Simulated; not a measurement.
A simulated pattern of a form of Ca₃As₂. Kinematic powder pattern with Cu Kα radiation (1.5418 Å), neutral-atom form factors and the Lorentz–polarisation factor, no thermal motion; peaks from 8° to 90° over 1 % of the strongest.

```
2θ (°)  d (Å)  I (%)
 12.35  7.165    2.2
 21.33  4.166     31
 24.72  3.601     57
 24.85  3.582     24
 32.98  2.716    100
 37.39  2.405     96
 37.66  2.388    1.5
 43.45  2.083    4.7
 43.69  2.072     28
 45.34  2.000     11
 45.42  1.997     28
 50.70  1.801     28
 50.99  1.791    2.3
 54.12  1.695    2.5
 55.87  1.645     12
 58.63  1.575    3.8
 58.83  1.570     11
 60.17  1.538    9.5
 64.67  1.441     26
 64.91  1.437    6.8
 65.09  1.433    1.0
 67.45  1.389     16
 69.17  1.358    6.1
 69.35  1.355     10
 71.81  1.315     12
 73.09  1.295    6.8
 77.55  1.231    3.8
 79.75  1.202    9.5
 81.37  1.183    7.7
 81.54  1.181    6.6
 83.71  1.155    1.4
 84.38  1.148    2.3
 85.05  1.141    3.7
 85.10  1.140    4.6
 89.03  1.100     10
 89.25  1.097    3.0
```

The cell is a computed one, relaxed with DFT PBE, scalar-relativistic, plane waves, PAW, from a structure search; it needn't be the ground state.

Task: Which cell and structure give it?

Result: Space group P-3m1 (No. 164), trigonal, a = 4.810 Å, c = 7.165 Å. Ca on a site of symmetry -3m is surrounded by 6 As at 3.22 Å and 6 Ca at 3.69 Å; Ca on a site of symmetry 3m is surrounded by 3 As at 2.89 Å, 1 As at 3.10 Å and 6 Ca at 3.61–3.69 Å; As is surrounded by 3 Ca at 2.89 Å and 4 Ca at 3.10–3.22 Å.

```cif
data_structure
_symmetry_space_group_name_H-M 'P-3m1'
_symmetry_Int_Tables_number 164
_cell_length_a 4.8101
_cell_length_b 4.8101
_cell_length_c 7.1647
_cell_angle_alpha 90.000
_cell_angle_beta 90.000
_cell_angle_gamma 120.000
_cell_volume 143.56
loop_
_atom_site_label
_atom_site_type_symbol
_atom_site_symmetry_multiplicity
_atom_site_Wyckoff_symbol
_atom_site_fract_x
_atom_site_fract_y
_atom_site_fract_z
_atom_site_occupancy
Ca1 Ca 1 a 0.00000 0.00000 0.00000 1
Ca2 Ca 2 d 0.33333 0.66667 0.66048 1
As1 As 2 d 0.33333 0.66667 0.22714 1
```

This is the computed cell; others can give like lines.

Cost: one of the runs behind this, the PBE cell relaxation (5 atoms in its input), took 12 min (wall time) on one thread of Intel Xeon at 2.5 GHz (Skylake/Cascade Lake), with a peak memory of 0.67 GiB. Command: `dft run input.yaml --threads 1 --pin off --max-ram 2560MiB --backend cpu --events-out ev --progress --plain --runs-dir out`. The host was shared, and the program was a development build.
